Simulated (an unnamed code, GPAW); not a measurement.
# A Ti chain with one Pd atom in line: relaxation, then transmission at several levels, part 2 of 4

How well does a Ti chain with one Pd atom in line conduct once its atoms have relaxed, and how much do cheaper levels lose?

GPAW 26.7.0 and the unnamed code; unnamed-code plane waves; relaxation of the junction with the lead ends held; PAW set soft_1 (the session's first sound run).

So far. Step 2 (Relaxation): The relaxation lowered the energy of the cell by 1.49 eV.

## 3. Plane waves, PBE

A plane-wave run comes first: its basis does not favour the atoms, so it serves as the reference for the orbital bases.

This step: unnamed-code plane waves; Landauer transmission by layers, zero bias; PAW set soft_1 (unnamed code).

The input, input.yaml:

```yaml
crystal:
  lattice:
    - [9.0, 0.0, 0.0]
    - [0.0, 9.0, 0.0]
    - [0.0, 0.0, 39.1812]
  atoms:
    - { symbol: Ti, position: [0.5, 0.5, 0.0293508111] }
    - { symbol: Ti, position: [0.5, 0.5, 0.0880524333] }
    - { symbol: Ti, position: [0.5, 0.5, 0.1467540555] }
    - { symbol: Ti, position: [0.5, 0.5, 0.2054556777] }
    - { symbol: Ti, position: [0.5, 0.5, 0.2641572999] }
    - { symbol: Ti, position: [0.5, 0.5, 0.3228589221] }
    - { symbol: Ti, position: [0.4997464361, 0.5117387956, 0.399483658] }
    - { symbol: Ti, position: [0.498934349, 0.5328441413, 0.447743143] }
    - { symbol: Pd, position: [0.4918140516, 0.6866088937, 0.5006583364] }
    - { symbol: Ti, position: [0.4986679418, 0.5266334532, 0.552190117] }
    - { symbol: Ti, position: [0.4997189246, 0.5087341685, 0.6005531133] }
    - { symbol: Ti, position: [0.5, 0.5, 0.6771410779] }
    - { symbol: Ti, position: [0.5, 0.5, 0.7358427001] }
    - { symbol: Ti, position: [0.5, 0.5, 0.7945443223] }
    - { symbol: Ti, position: [0.5, 0.5, 0.8532459445] }
    - { symbol: Ti, position: [0.5, 0.5, 0.9119475667] }
    - { symbol: Ti, position: [0.5, 0.5, 0.9706491889] }
kpoints:
  mp_grid: { grid: [1, 1, 2] }
hamiltonian:
  xc: pbe
  pseudopotentials: { kind: paw, paw: { folder: soft_1 } }
scf:
  occupations: { method: fermi_dirac, width: 0.1 }
output:
  transmission:
    leads: [[0, 1]]
    e_range: [-2, 2]
    de: 0.025
    kmesh: [1, 1]
    reduced_basis: true
  write_potential: true
  write_density: true
  volumetric_format: npy
```

Run with:

```sh
> dft run input.yaml --threads 4 --pin off --max-ram 8192MiB --backend cpu --events-out ev --progress --plain --runs-dir out
```

Numbers of over 12 decimals in the logs are rounded to 6 here.

The program printed:

```text
[...]
Crystal: 17 atoms, lattice volume = 3173.677 Å³
Basis set: ecut = 420 eV, 61927 PW (Γ)
Bands: 126, of which v1, the nominal top of the filled ones, is band 105 counted from 1 (104 counted from 0)
Symmetry: 1 space group operations
[...]
k-points: 2
[...]
SCF iter   1: F=—  HF=-46950.165793 eV  |F-HF|=—  |Δ(HF+E_count)|=         —  Δρ=8.92e-2  dr2=7.11e2  ethr=3.10e-3  ⟨swp⟩=8.0  Hψ=2154  notcnv=0
[...]
SCF iter  19: F=-46910.459501 eV  HF=-46910.459501 eV  |F-HF|=1.28e-8  |Δ(HF+E_count)|=   1.03e-7  Δρ=5.32e-7  dr2=2.10e-8  ethr=4.76e-11  ⟨swp⟩=15.5  Hψ=1135  notcnv=0
SCF 1 converged in 19 iterations: F = -46910.459501 eV  dr2 = 2.10e-8
[...]
transmission: 49 of 294 steps passed
transmission: 98 of 294 steps passed
[...]
transmission: 294 of 294 steps passed
WARN: The output density's exchange-correlation potential varies sharply where the density is thin. Do not read a vacuum level from v_tot or v_xc, or from such a field of the output density. On a cell that repeats whose density bears no net charge and no dipole along the vacuum's axis use v_es (v_loc + v_h of the components); under efield.dipole_correction with no amplitude use v_es + v_field, which holds any externa [...]
SCF converged after 19 iterations
Free energy (F): -46910.459501 eV
[...]
Internal energy: -46908.619748 eV  (E = F + TS)
E sigma→0 (E₀):  -46909.539625 eV
Entropy (-TS):   -1.839752 eV (-108.221 meV/atom)
Fermi energy:    -1.859355 eV
[...]
--- Band table (eV) ---
  k-point 0: bands = [... 101 lower, -1.8927, -1.8920, -1.8688, -1.8520, -1.8210, -1.8030, -1.7448, -1.7386, ... 38 higher]
  k-point 1: bands = [... 101 lower, -1.8925, -1.8925, -1.8690, -1.8515, -1.8197, -1.8056, -1.7501, -1.7280, ... 38 higher]
--- Transmission ---
  basis      : 717 plane waves across, 49 finite elements along
  points     : 1, standing for a mesh of 1 x 1
  filling    : by the input's occupations and mesh, since the crystals that have channels conduct as metals do. If one of these is a semiconductor, that mesh has misplaced its level
  energies   : 161 from -2.000000 to 2.000000 eV about the Fermi level, 0.025000 eV apart; the leads are filled to 0.000000 eV, and channels, transmission and decay are at 0.000000 eV
  crystal 0  : Ti1, at the sites [0, 1], period 2.3000 Å, over 27.60 Å; its Hamiltonian steps by up to 12.6 meV
    offset         : up to 0.0000 Å between an atom of the period and one for which it stands
    filled         : 19.2 meV under the level at which it is neutral
    channels       : 6.000000e0 a spin
    conductance    : 5.0652e14 S/m² at 300 K; may be off by some 0.1 % by where its bands' edges are placed, 5.4 % from the distance to neutral
  junction   : crystal 0 to crystal 0, 0.70 to 37.58 Å
    transmission   : 4.185286e-2 a spin
    error estimate : 1.749680e-5 a spin from the reduction of the transverse basis, at the most 1.504135e-3 at 1.950000 eV
    conductance    : 4.5626e12 S/m² at 300 K (4.5674e12 on every other energy)
    error estimate : 0.1 % from the energy spacing and 17.1 % from band edges of the leads and from resonances (wavevectors taken as independent; lower de), 0.8 % from the reduction of the transverse basis, 12.0 % from the steps of its leads' Hamiltonians or their offsets (lay more layers), 10.9 % from the distance to neutral
    resistance     : 2.1720e-1 Ω µm² beyond half of each lead's own
```

Elapsed: 4 min, on 4 threads of Intel Xeon Platinum 8488C (Sapphire Rapids), shared host; peak memory 4.9 GiB.

In the SCF lines HF is the Harris–Foulkes energy and dr2 the Hartree energy of the density residual, in eV; the loop may stop once dr2 is under the threshold and the program's other checks hold. Hψ counts applications of the Hamiltonian.

Numbers from this step:

* free energy: -46910.4595 eV
* lead level: 0 eV from the Fermi level
* transmission at the Fermi level (one spin): 0.04185
* open channels of the lead at the Fermi level (one spin): 6
* step of the potential along the lead: 12.6 meV
* offset of the lead: 0 Å
* filling of the lead less its bulk value, in size: 19.2 meV
* conductance: 0.04770 G₀

One spin. The transmission, zone mean by energy, zero at the Fermi level:

energy (eV), transmission, zone mean and a bar:
```
   -2.000       0.89 ##############
   -1.800       0.12 ##
   -1.600       0.01 
   -1.400       0.50 ########
   -1.300       1.00 ################
   -1.200       0.88 ##############
   -1.000       0.93 ###############
   -0.950       1.01 ################
   -0.800       1.22 ####################
   -0.775       1.44 #######################
   -0.600       0.69 ###########
   -0.450       1.01 ################
   -0.400       0.31 #####
   -0.200       0.06 #
    0.000       0.04 #
    0.200       1.26 ####################
    0.225       1.86 ##############################
    0.400       0.13 ##
    0.600       0.04 #
    0.800       0.04 #
    1.000       0.06 #
    1.200       0.04 
    1.400       0.19 ###
    1.600       0.63 ##########
    1.800       0.27 ####
    2.000       0.55 #########
```

One spin. Table of open channels, zone mean by energy, zero at the Fermi level:

```csv
energy (eV),"open channels, zone mean"
-2.000,1
-1.800,1
-1.600,1
-1.400,1
-1.200,3
-1.000,3
-0.800,4
-0.600,4
-0.400,4
-0.200,4
0.000,6
0.200,6
0.400,6
0.600,6
0.800,6
1.000,4
1.200,4
1.400,4
1.600,4
1.800,2
2.000,2
```

Crystal 0, spin -, k parallel (0, 0); distinct values, listed up to 1.5 1/Å. Im kz of the slowest decaying states against energy, zero at the Fermi level:

```csv
energy (eV),decay 1 (Å⁻¹),decay 2 (Å⁻¹),decay 3 (Å⁻¹),decay 4 (Å⁻¹)
-2.0000,0.424,0.424,0.480,0.911
-1.7500,0.341,0.341,0.412,0.860
-1.5000,0.227,0.227,0.334,0.803
-1.2500,0.234,0.740,0.750,0.907
-1.0000,0.0195,0.668,0.678,0.866
-0.7500,0.583,0.594,0.823,1.01
-0.5000,0.479,0.491,0.777,0.972
-0.2500,0.334,0.349,0.727,0.936
0.0000,0.672,0.900,1.05,1.18
0.2500,0.609,0.862,1.01,1.15
0.5000,0.532,0.822,0.976,1.12
0.7500,0.427,0.427,0.780,0.939
1.0000,0.105,0.105,0.735,0.899
1.2500,0.280,0.688,0.858,1.03
1.5000,0.317,0.637,0.814,0.995
1.7500,0.224,0.227,0.331,0.582
2.0000,0.333,0.375,0.377,0.520
```

Crystal 0, spin -, k parallel (0, 0). The Re kz of states that move upwards by energy, zero at the Fermi level:

```
energy (eV)  channel 1 (Å⁻¹)  channel 2 (Å⁻¹)  channel 3 (Å⁻¹)  channel 4 (Å⁻¹)  channel 5 (Å⁻¹)  channel 6 (Å⁻¹)
     -2.000            0.292                -                -                -                -                -
     -1.800            0.345                -                -                -                -                -
     -1.600            0.394                -                -                -                -                -
     -1.400            0.440                -                -                -                -                -
     -1.200            -1.19            -1.19            0.484                -                -                -
     -1.000            -1.07            -1.07            0.526                -                -                -
     -0.800           -0.984           -0.984            0.204            0.568                -                -
     -0.600           -0.910           -0.910            0.286            0.608                -                -
     -0.400           -0.843           -0.843            0.348            0.648                -                -
     -0.200           -0.780           -0.780            0.400            0.687                -                -
      0.000           -0.719           -0.719           0.0673            0.117            0.444            0.725
      0.200           -0.658           -0.658            0.336            0.348            0.484            0.763
      0.400           -0.594           -0.594            0.479            0.487            0.521            0.800
      0.600           -0.522           -0.522            0.556            0.598            0.603            0.836
      0.800           -0.430           -0.430            0.588            0.706            0.711            0.872
      1.000            0.619            0.813            0.817            0.908                -                -
      1.200            0.650            0.925            0.928            0.944                -                -
      1.400            0.679            0.979             1.05             1.06                -                -
      1.600            0.708             1.02             1.27             1.28                -                -
      1.800            0.736             1.05                -                -                -                -
      2.000            0.764             1.09                -                -                -                -
```

The electrostatic potential energy of an electron (with the applied field's), less the Fermi level, planar mean oscillates, so the rows of the table below give means over windows of 2.32 Å about each position, cut where the curve ends. Its first 14 maxima inside the range that stand out by 2 % of the span (Å: eV): 2.3: 3.06, 4.6: 3.07, 7.0: 3.07, 9.1: 3.05, 11.5: 3.17, 14.2: 3.33, 16.5: 3.03, 18.6: 3.21, 20.6: 3.16, 22.6: 3.03, 25.0: 3.33, 27.7: 3.17, 30.0: 3.05, 32.2: 3.07. Its first 14 minima: 1.2: 1.64, 3.5: 1.63, 5.8: 1.66, 8.0: 1.63, 10.3: 1.71, 12.6: 1.58, 15.7: 1.79, 17.6: 1.92, 19.6: 2.01, 21.6: 1.92, 23.5: 1.79, 26.6: 1.58, 28.9: 1.71, 31.2: 1.63.

The electrostatic potential energy of an electron (with the applied field's), less the Fermi level, planar mean by z; means over each step:

| z (Å) | electrostatic potential energy of an electron (with the applied field's), less the Fermi level, planar mean (eV) |
| --- | --- |
| 1.16 | 2.35 |
| 3.48 | 2.34 |
| 5.80 | 2.36 |
| 8.12 | 2.34 |
| 10.44 | 2.42 |
| 12.76 | 2.34 |
| 15.08 | 2.56 |
| 17.40 | 2.52 |
| 19.72 | 2.66 |
| 22.04 | 2.44 |
| 24.36 | 2.65 |
| 26.68 | 2.34 |
| 29.00 | 2.40 |
| 31.32 | 2.34 |
| 33.64 | 2.36 |
| 35.96 | 2.34 |
| 38.28 | 2.21 |

The valence density, planar mean oscillates, so the rows of the table below give means over windows of 2.32 Å about each position, cut where the curve ends. Its first 14 maxima inside the range that stand out by 2 % of the span (Å: e/Å³): 1.2: 0.135, 3.5: 0.135, 5.8: 0.134, 8.0: 0.133, 10.3: 0.134, 12.6: 0.135, 15.7: 0.134, 17.6: 0.135, 19.6: 0.219, 21.6: 0.135, 23.5: 0.134, 26.6: 0.134, 28.9: 0.134, 31.2: 0.133. Its first 14 minima: 2.3: 0.0206, 4.6: 0.0206, 7.0: 0.0208, 9.1: 0.0205, 11.5: 0.0216, 14.2: 0.0107, 16.5: 0.0341, 18.4: 0.0232, 20.8: 0.0247, 22.6: 0.0340, 25.0: 0.0107, 27.7: 0.0216, 30.0: 0.0205, 32.2: 0.0208.

Valence density, planar mean against z; means over each step:

z (Å), valence density, planar mean (e/Å³) and a bar from the least value:
```
     1.16      0.064 ########
     3.48      0.064 ########
     5.80      0.064 ########
     8.12      0.064 ########
    10.44      0.064 ########
    12.76      0.062 ######
    15.08      0.059 ####
    17.40      0.069 ###########
    19.72      0.100 ##############################
    22.04      0.075 ###############
    24.36      0.051 
    26.68      0.063 #######
    29.00      0.064 ########
    31.32      0.064 ########
    33.64      0.064 ########
    35.96      0.064 ########
    38.28      0.073 #############
```

The largest of the program's own error estimates on the conductance is 17 %. T at the Fermi level is 0.0419 of 6 open channels a spin.

(Part 2 of 4 ends here.)

[Logs are printed without paths, hosts, clocks, repeated set-up lines and the standing remarks that a program may print on its own settings, such as how far it seeks lower states.]

[Hosts, paths, dates, database ids (printed as entryN), source tags and the programs' standing remarks are cut or masked in the printed files.]
